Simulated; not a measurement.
Computed with DFT PBE, scalar-relativistic, plane waves, PAW. All cells share a 420 eV cutoff and Γ-centred k meshes spaced at most about 0.3 Å⁻¹ (about 0.25 or finer for metals, 2π included). No spin polarisation.

All energies are static (0 K, no zero-point motion).

Question: Order these relaxed structures of ScAlSbP3 by energy, lowest first, with the energy over the lowest of them.
A. Space group P-6m2 (No. 187), hexagonal, a = 5.302 Å, c = 5.243 Å. Sc is surrounded by 3 Al at 3.06 Å and 3 Sb at 3.06 Å; Al is surrounded by 6 P at 2.92 Å, 3 Sc at 3.06 Å and 3 Sb at 3.06 Å; Sb is surrounded by 3 Sc at 3.06 Å, 3 Al at 3.06 Å and 6 P at 3.17 Å; P is surrounded by 2 P at 2.22 Å, 2 Al at 2.92 Å, 2 P at 3.08 Å and 2 Sb at 3.17 Å.
B. Space group P4/mmm (No. 123), tetragonal, a = 4.740 Å, c = 5.514 Å. Sc is surrounded by 2 P at 2.76 Å and 4 Sb at 3.35 Å; Al has 4 P at 2.37 Å and 2 Sb at 2.76 Å; Sb is surrounded by 2 Al at 2.76 Å and 4 Sc at 3.35 Å; P on a site of symmetry mmm is surrounded by 2 Al at 2.37 Å and 2 P at 2.37 Å; 1 more site not described.
C. Space group P6/mmm (No. 191), hexagonal, a = 5.266 Å, c = 10.355 Å. Around Sc on its first site lie 6 Al at 3.04 Å and 12 P at 3.30 Å; around Al lie 6 P at 2.50 Å, 3 Sc at 3.04 Å and 3 Al at 3.04 Å; Sb has 3 Sc at 3.04 Å, 3 Sb at 3.04 Å and 6 P at 3.53 Å; P is surrounded by 2 Al at 2.50 Å, 4 P at 2.63 Å, 2 Sc at 3.30 Å and 2 Sb at 3.53 Å; 1 more site not described.

Answer: B (0 meV/atom), C (217 meV/atom), A (274 meV/atom). Counting P or Sb atoms around Al and Sc (for each partner element, those within 1.25 times its shortest distance or 1.15 times the sum of covalent radii, where it is the nearest in units of that sum or under 1.3; the shortest distance is added where it is long for a bond; a slash parts the counts of unlike sites): B has Sc 6, Al 6; C has Sc 6/12 from 3.3 Å, Al 6; A has Sc 3, Al 9. B holds P–P nets (shortest 2.37 Å); C holds Sb–Sb nets (shortest 3.04 Å); A holds P–P units of three or more atoms (shortest 2.22 Å). All come from invented guesses.

No dispersion correction is applied, so the spacing and binding between layers, chains or molecules are poorly described (P6/mmm), and this can change margins and order among such cells. These runs have no spin–orbit coupling, which can matter for Sb. Cells relaxed within their symmetry can be saddle points. Some types were kept out of the candidates beforehand, so the set may lack a known form.
